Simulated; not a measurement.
EuCd in the CsCl-type structure

Level of theory: DFT, PBE+U (U_eff = 6 eV on Eu 4f), scalar-relativistic, collinear spin; plane waves to 420 eV with PAW datasets, Γ-centred 8×8×4 mesh, 0.05 eV Gaussian smearing. The datasets are the program's generated set soft_2.

```xyz
4
Lattice="3.9859 0.0000 0.0000 0.0000 3.9859 3.9859 0.0000 0.0000 7.9719" Properties=species:S:1:pos:R:3 pbc="T T T"
Eu    0.0000    0.0000    0.0000
Cd    1.9930    1.9930    1.9930
Eu    0.0000    0.0000    3.9859
Cd    1.9930    1.9930    5.9789
```

The start was a prototype's sites filled with these elements, not a measured cell.

Magnetic state: antiferromagnetic, site spin moments Eu 7.03, -7.03 μB.

The geometry was relaxed with PBE+U and stays fixed; the gap of the first row includes a band path, the others are on their meshes. A negative pressure means that the level wants a smaller cell.

| level | k-mesh | gap (eV) | P (GPa) | largest spin moment (μB) | f electrons (Löwdin) |
| --- | --- | --- | --- | --- | --- |
| PBE+U (U_eff = 6 eV on Eu 4f) | 8×8×4 | metal | 0.0 | 7.03 | 6.99 |

**Question.** And under PBE+U (U_eff = 2 eV on Eu 4f) (8×8×4): gap, the largest spin moment, pressure?

**Answer.** Gap zero (metallic), pressure -0.6 GPa, largest spin moment 6.98 μB.

**Question.** And under PBE+U (U_eff = 3 eV on Eu 4f) (8×8×4): gap, the largest spin moment, pressure?

**Answer.** Gap zero (metallic), pressure -0.4 GPa, largest spin moment 7.00 μB.

**Question.** What do the gap, the largest spin moment and the pressure become under PBE+U (U_eff = 7 eV on Eu 4f) (8×8×4)?

**Answer.** Gap zero (metallic), pressure 0.1 GPa, largest spin moment 7.03 μB.

**Reading the ladder.**

To first order a pressure P at this geometry moves the equilibrium volume by ΔV/V ≈ P/B0, with B0 = 28 GPa from PBE+U's equation of state: PBE+U (U_eff = 7 eV on Eu 4f) 0.10/28.1 = +0.4 %, about 31.8 Å³/atom; PBE+U (U_eff = 2 eV on Eu 4f) −0.64/28.1 = −2.3 %, about 30.9 Å³/atom; PBE+U (U_eff = 3 eV on Eu 4f) −0.42/28.1 = −1.5 %, about 31.2 Å³/atom (from 31.66). These are estimates, not relaxations.

From U = 2 to 7 eV on Eu the pressure goes from -0.6 to 0.1 GPa, the crystal stays metallic, and the largest spin moment goes from 6.98 to 7.03 μB. A larger U localises the open shell and takes it out of the bonding, so the cell wants to grow.

No row holds spin–orbit coupling, which matters for elements this heavy.

The run wasn't fully tested for a lower electronic state.

Pressures are a third of the stress tensor's trace.

Cost: 11 of the runs behind this (inputs of 4 atoms) took 21 s to 1.7 min of wall time each (median 32 s), on 2 threads of Arm Neoverse V2. For example: PBE+U single point (3 runs), 21 to 34 s each; PBE+U fixed-volume relaxation (7 runs), 31 to 35 s each. Launch command: `dft run input.yaml --threads 2 --pin off --max-ram 2662MiB --backend cpu --events-out ev --progress --plain --runs-dir out`. This isn't a like-for-like benchmark. The hosts were shared, and the program was a development build.
